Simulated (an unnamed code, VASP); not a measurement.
## One calculation of N2, two programs

```
N
1.0
    11.00000    0.00000    0.00000
     0.00000   11.50000    0.00000
     0.00000    0.00000   12.00000
N
2
Direct
  0.50000 0.50000 0.45445
  0.50000 0.50000 0.54430
```

Alike in both runs: task single point; functional LDA; k mesh 1 × 1 × 1; no spin polarisation.

|  | VASP | unnamed code |
| --- | --- | --- |
| version | VASP 6.6.1 | unnamed code |
| potentials or method | VASP PAW LDA potentials, release 64 (N) | scalar-relativistic, plane waves, PAW |
| plane-wave cutoff (eV) | 520 | 600 |
| occupations | gaussian, width 0.01 eV | fixed |
| valence electrons in the cell | 10 | 10 |

The unnamed code gave:

- rms of the force components (eV/Å): 1.341

Question: What did VASP give for the same quantities?

Answer: rms of the force components (eV/Å): 2.416.

Atom by atom the forces differ by 1.075 eV/Å (rms over components).

Caveats: the standard files for N, O and F lose accuracy on very short bonds. A hybrid or GW would open this gap; LDA tends to underestimate it.

Time and hardware:

|  | VASP | unnamed code |
| --- | --- | --- |
| wall time | not given | 0.97 s |
| run on | 1 core | 4 threads |
| processor | Intel Xeon Platinum 8259CL (Skylake/Cascade Lake) | Arm Neoverse V1 |
| launch command | `mpirun -np 1 vasp_gam > vasp.out` | `dft run input.yaml --threads 4 --pin off --max-ram 10240MiB --backend cpu --events-out ev --progress --plain --runs-dir out` |

Each time is that of a single run on a shared host, so it is rough. A run may also have computed things that aren't shown. The unnamed code was a development build.
